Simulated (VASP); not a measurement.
Write the native input for VASP 6.6.1 that does the following.

| Property | Result |
| --- | --- |
| Task | single point |
| Functional | PBE |
| Potentials or basis | VASP PAW PBE potentials, release 64 (Mg, Te) |
| Cutoff | 520 eV |
| k mesh | 8 × 8 × 8 |
| Occupations | fermi-dirac, width 0.02 eV |
| Spin | no spin polarisation |
| Dipole correction | no |
| Further INCAR settings | ALGO = Normal; EDIFF = 1e-06; NBANDS = 11 |

The structure of MgTe lies in POSCAR:

```
MgTe
1.0
    0.0000000000      2.9754042789      2.8816790441
    2.9754042789      0.0000000000      2.8816790441
    2.9754042789      2.9754042789      0.0000000000
Mg Te
1 1
Direct
    0.0000000000      0.0000000000      0.0000000000
    0.5000000000      0.5000000000      0.5000000000
```

The cell was built by a generator and needn't be a form met in nature.

The cell isn't the ideal one: uniaxial_z strain -3.1%.

These files were run (other wordings do the same):

INCAR

```
PREC = Accurate ; ENCUT = 520
EDIFF = 1E-6 ; ISMEAR = -1
SIGMA = 0.02 ; LREAL = F
LASPH = T ; NELM = 100
ALGO = Normal ; ISIF = 2
LWAVE = F ; LCHARG = F
GGA = PE ; NBANDS = 11
```

KPOINTS

```
Automatic mesh
0
Gamma
  8 8 8
```

Potentials or basis: VASP PAW PBE potentials, release 64 (Mg, Te).

Command:

```console
$ cat potpaw_PBE.64/Mg/POTCAR potpaw_PBE.64/Te/POTCAR > POTCAR
$ mpirun -np 1 vasp_std > vasp.out
```

It gave:

```yaml
Pressure: 2.3 GPa
Band_gap_on_the_k_mesh: 0.28 eV, indirect (least direct gap 2.22 eV)
```

Caveat: spin-orbit coupling is left out, which moves the levels of the heavy elements.

Run time: 20 s on 1 thread of Intel(R) Xeon(R) Platinum 8488C (Sapphire Rapids), with other jobs on the host, peak memory 0.19 GiB.
